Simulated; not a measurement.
Structure search for Sn3Ge2Te5

All numbers below come from an electronic-structure code, DFT PBE, scalar-relativistic, plane waves, PAW. All cells share a 420 eV cutoff and Γ-centred k meshes spaced at most about 0.3 Å⁻¹ (about 0.25 or finer for metals, 2π included). No spin polarisation.

Formation energies are uncorrected and refer to the elements' standard structures at the same level. The references include grey tin.

Temperature and zero-point effects are left out. The comparison covers the computed candidates alone. The k mesh leaves some 4 meV/atom of noise in the energy of each metallic cell. These runs have no spin–orbit coupling, which can matter for Te. Kohn–Sham gaps at this level usually fall short of measured ones. The missing spin–orbit coupling can work the other way here. The reference form of Te is held partly by dispersion forces, which this level lacks.

Invented guesses were relaxed alike, and ends that match in structure were merged. ΔE counts from the first row. Coordination counts Ge or Te atoms around Sn (for each partner element, those within 1.25 times its shortest distance or 1.15 times the sum of covalent radii, where it is the nearest in units of that sum or under 1.3). The ends were matched against large subsets of the Crystallography Open Database and the Materials Project, so a missing match doesn't prove that a structure is unreported.

```
#                          reached from  type and space group  atoms  Å³/atom  coordination  ΔE (meV/atom)  gap on mesh (eV)  in databases
1  Sn and Ge ordered on rock salt sites        R-3m (No. 166)     10     30.5          Sn 6              0              0.17      no match
2  Sn and Ge ordered on rock salt sites        R-3m (No. 166)     10     30.5          Sn 6              2              0.00      no match
3  Sn and Ge ordered on rock salt sites      I4/mmm (No. 139)     10     30.7          Sn 6             17              0.20      no match
```

The first two are tied within the noise. The first: Space group R-3m (No. 166), trigonal, a = 4.413 Å, c = 54.279 Å. Around Sn on a site of symmetry -3m lie 6 Te at 3.19 Å; Sn on a site of symmetry 3m is surrounded by 6 Te at 3.18 Å; around Ge lie 6 Te at 3.04 Å; Te on a site of symmetry 3m has 3 Ge at 3.04 Å and 3 Sn at 3.19 Å; around Te on a second site of symmetry 3m lie 3 Ge at 3.04 Å and 3 Sn at 3.18 Å; 1 more site not described. Its energy over the elements is −0.195 eV/atom. It lies below the elements, which doesn't yet make it stable against other compounds or structures. An observed structure of this formula, if there is one, may be missing.

```
CELL_PARAMETERS angstrom
2.20653 1.27394 18.09306
-2.20653 1.27394 18.09306
0.00000 -2.54788 18.09306
ATOMIC_POSITIONS crystal
Sn 0.00000 0.00000 0.00000
Sn 0.20180 0.20180 0.20180
Sn 0.79820 0.79820 0.79820
Ge 0.60088 0.60088 0.60088
Ge 0.39912 0.39912 0.39912
Te 0.29807 0.29807 0.29807
Te 0.90366 0.90366 0.90366
Te 0.50000 0.50000 0.50000
Te 0.09634 0.09634 0.09634
Te 0.70193 0.70193 0.70193
```

The second: Space group R-3m (No. 166), trigonal, a = 4.412 Å, c = 54.354 Å. Around Sn on a site of symmetry 3m lie 6 Te at 3.18–3.19 Å; around Sn on a site of symmetry -3m lie 6 Te at 3.18 Å; Ge has 6 Te at 3.04–3.05 Å; Te on a site of symmetry 3m has 3 Ge at 3.04 Å and 3 Sn at 3.18 Å; 2 more sites not described. Counting Ge or Te atoms around Sn, the first and the second both have Sn 6. Cells relaxed within their symmetry can be saddle points.

Space group R-3m:H (No. 166). a = 4.412 Å, b = 4.412 Å, c = 54.354 Å, α = 90.00°, β = 90.00°, γ = 120.00°
```csv
atom,site,symmetry,x,y,z
Sn,6c,3m,0.6667,0.3333,0.2369
Sn,3b,-3m,0.3333,0.6667,0.1667
Ge,6c,3m,0.0000,0.0000,0.3026
Te,6c,3m,0.3333,0.6667,0.2720
Te,6c,3m,0.0000,0.0000,0.2017
Te,3a,-3m,0.0000,0.0000,0.0000
```
